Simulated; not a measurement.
Computed with an electronic-structure code, DFT PBE, scalar-relativistic, plane waves, PAW. Settings: cutoff 420 eV, Γ-centred meshes spaced at most about 0.3 Å⁻¹, and about 0.25 Å⁻¹ or finer for metals (2π included), Gaussian smearing. Spin is collinear in cells that carry moments; the others ran without spin or lost their moments.

All energies are static (0 K, no zero-point motion).

Question: Order these relaxed structures of RuC5 by energy, lowest first, with the energy over the lowest of them.
1.
(parallel moments up to 0.3 μB)
```cif
data_structure
_symmetry_space_group_name_H-M 'P6/mmm'
_symmetry_Int_Tables_number 191
_cell_length_a 4.7993
_cell_length_b 4.7993
_cell_length_c 2.8173
_cell_angle_alpha 90.000
_cell_angle_beta 90.000
_cell_angle_gamma 120.000
_cell_volume 56.20
loop_
_atom_site_label
_atom_site_type_symbol
_atom_site_symmetry_multiplicity
_atom_site_Wyckoff_symbol
_atom_site_fract_x
_atom_site_fract_y
_atom_site_fract_z
_atom_site_occupancy
Ru1 Ru 1 a 0.00000 0.00000 0.00000 1
C1 C 3 f 0.50000 0.00000 0.00000 1
C2 C 2 c 0.33333 0.66667 0.00000 1
```

2.
(no moments)
```cif
data_structure
_symmetry_space_group_name_H-M 'P-6m2'
_symmetry_Int_Tables_number 187
_cell_length_a 3.0284
_cell_length_b 3.0284
_cell_length_c 10.4601
_cell_angle_alpha 90.000
_cell_angle_beta 90.000
_cell_angle_gamma 120.000
_cell_volume 83.08
loop_
_atom_site_label
_atom_site_type_symbol
_atom_site_symmetry_multiplicity
_atom_site_Wyckoff_symbol
_atom_site_fract_x
_atom_site_fract_y
_atom_site_fract_z
_atom_site_occupancy
Ru1 Ru 1 f 0.66667 0.33333 0.50000 1
C1 C 2 i 0.66667 0.33333 0.93376 1
C2 C 1 a 0.00000 0.00000 0.00000 1
C3 C 2 g 0.00000 0.00000 0.41236 1
```

Answer: 1 (0 meV/atom), 2 (936 meV/atom). Forms: cell 1 P6/mmm; cell 2 P-6m2. Counting C atoms around Ru (those within 1.25 times the shortest such distance or 1.15 times the sum of covalent radii; a plus sign parts nearer from farther groups): cell 1 has Ru 6+6; cell 2 has Ru 6. Cell 1 holds C–C nets (shortest 1.39 Å); cell 2 holds C–C pairs (shortest 1.39 Å). Both come from invented guesses. The lowest form computed isn't among them: it has space group P4/mmm (No. 123), 12.4 Å³/atom and lies 7 meV/atom below the best shown. Even the lowest of the cells shown lies +1.51 eV/atom against the elements.

Weakly bound directions are ill-defined at this level, which has no dispersion term (P-6m2), and this can change margins and order among such cells. Another magnetic order may lie lower. Cells relaxed within their symmetry can be saddle points. Some candidate types were left out of the draw beforehand, so a known form may be missing.
